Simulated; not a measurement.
All numbers below come from an electronic-structure code, DFT PBE, scalar-relativistic, plane waves, PAW. Settings: cutoff 420 eV, Γ-centred meshes spaced at most about 0.3 Å⁻¹, and about 0.25 Å⁻¹ or finer for metals (2π included), Gaussian smearing. No spin polarisation in the final relaxations.

Temperature and zero-point effects are left out.

Two forms of RbHg were relaxed alike.

A.

```yaml
crystal:
  lattice:
    - [4.26449, 0.00000, 0.00000]
    - [0.00000, 4.26449, 0.00000]
    - [0.00000, 0.00000, 7.47446]
  atoms:
    - { symbol: Rb, position: [0.50000, 0.50000, 0.50000] }
    - { symbol: Hg, position: [0.50000, 0.50000, 0.00000] }
```

B.

```yaml
crystal:
  lattice:
    - [0.00000, 3.73745, 3.73745]
    - [3.73745, 0.00000, 3.73745]
    - [3.73745, 3.73745, 0.00000]
  atoms:
    - { symbol: Rb, position: [0.50000, 0.50000, 0.50000] }
    - { symbol: Hg, position: [0.00000, 0.00000, 0.00000] }
```

Question: Which arrangement of the elements on these sites is preferred, and by what margin?

Answer: B is lower, by 207 meV/atom. The two share one framework of sites and differ in which element sits where. A has space group P4/mmm (No. 123), 68.0 Å³/atom and no gap on its mesh; B has the rock salt type, space group Fm-3m (No. 225), 52.2 Å³/atom and no gap. Counting all near atoms (those within 1.25 times the shortest distance at each site; a plus sign parts nearer from farther groups), A has Rb 2+4, Hg 2+4 and B has Rb 6, Hg 6. The denser one is the lower, and pressure would at first widen the difference. In A, Rb has 2 Hg at 3.74 Å and 4 Rb at 4.26 Å; around Hg lie 2 Rb at 3.74 Å and 4 Hg at 4.26 Å. In B, Rb has 6 Hg at 3.74 Å; around Hg lie 6 Rb at 3.74 Å. Both come from invented guesses.

These runs have no spin–orbit coupling, which can matter for Hg. A magnetic state wasn't ruled out in cells without spin, among them Fm-3m. Cells relaxed within their symmetry can be saddle points.

Cost: of two of the runs behind this (PBE cell relaxation; inputs of 2 atoms), the shorter took 44 s of wall time and the longer 5.6 min, on one thread of Arm Neoverse N1. Launch command: `dft run input.yaml --threads 1 --pin off --max-ram 2560MiB --backend cpu --events-out ev --progress --plain --runs-dir out`. The hosts were shared, so the times are rough. The program was a development build.
